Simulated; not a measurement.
Relaxing an invented Sn6Ge structure

The calculation used an electronic-structure code, DFT PBE, scalar-relativistic, plane waves, PAW. Cutoff 420 eV, Gaussian smearing, Γ-centred meshes. Cell and atoms relax first on a coarse mesh, the cell is then made exact in the group found at 0.06 to 0.08 Å, and last on a converged mesh; the steps can't lower the symmetry of their start. No spin polarisation.

Recipe of this trial structure of Sn6Ge: species swapped into a database cell of TeF6 (R-3, No. 148), with Ge on the Te sites and Sn on the F sites. The dimensions are guesses.

```yaml
crystal:
  lattice:
    - [3.05330, 1.76283, 5.60119]
    - [-3.05330, 1.76283, 5.60119]
    - [0.00000, -3.52565, 5.60119]
  atoms:
    - { symbol: Sn, position: [0.37179, 0.08436, 0.77414] }
    - { symbol: Sn, position: [0.08436, 0.77414, 0.37179] }
    - { symbol: Sn, position: [0.22586, 0.62821, 0.91564] }
    - { symbol: Sn, position: [0.91564, 0.22586, 0.62821] }
    - { symbol: Sn, position: [0.62821, 0.91564, 0.22586] }
    - { symbol: Sn, position: [0.77414, 0.37179, 0.08436] }
    - { symbol: Ge, position: [0.00000, 0.00000, 0.00000] }
```

The zero of energy is the elements' standard structures at the same level; no fitted shifts are applied. The references include grey tin.

Q: What does it relax into?

A: The symmetry stays R-3 (No. 148). The volume per atom grows by 4.9 %, from 25.8 to 27.1 Å³. The shortest distance goes from 2.24 Å (Sn–Ge) to 2.91 Å (Sn–Ge). Conventional cell: a = 6.274 Å, c = 16.697 Å. Sn has 1 Ge at 2.91 Å, 7 Sn at 3.24–3.40 Å and 1 Sn at 3.62 Å; Ge is surrounded by 6 Sn at 2.91 Å.

```cif
data_structure
_symmetry_space_group_name_H-M 'R-3:H'
_symmetry_Int_Tables_number 148
_cell_length_a 6.2739
_cell_length_b 6.2739
_cell_length_c 16.6975
_cell_angle_alpha 90.000
_cell_angle_beta 90.000
_cell_angle_gamma 120.000
_cell_volume 569.20
loop_
_atom_site_label
_atom_site_type_symbol
_atom_site_symmetry_multiplicity
_atom_site_Wyckoff_symbol
_atom_site_fract_x
_atom_site_fract_y
_atom_site_fract_z
_atom_site_occupancy
Sn1 Sn 18 f 0.06079 0.73525 0.24399 1
Ge1 Ge 3 a 0.00000 0.00000 0.00000 1
```

Q: Give its energy and gap.

A: The formation energy is +0.10 eV/atom and the gap on the 6×6×6 mesh of the 7-atom cell is 0 eV (a metal).

A positive value: parting into the elements would lower its energy.

The last run used Gaussian smearing of 0.10 eV. A structure relaxed within its symmetry needn't be a true minimum. Another cell of the same search, in R-3, lies 79 meV/atom lower, so this cell isn't the stable form at this level.

Cost: 3 of the runs behind this (PBE cell relaxation; inputs of 7 to 14 atoms) took 39 s to 5.1 min of wall time each, on 1 to 4 threads of Arm Neoverse V2. Launch command of the longest: `dft run input.yaml --threads 1 --pin off --max-ram 2560MiB --backend cpu --events-out ev --progress --plain --runs-dir out`. The hosts were shared, so the times are rough. The program was a development build.
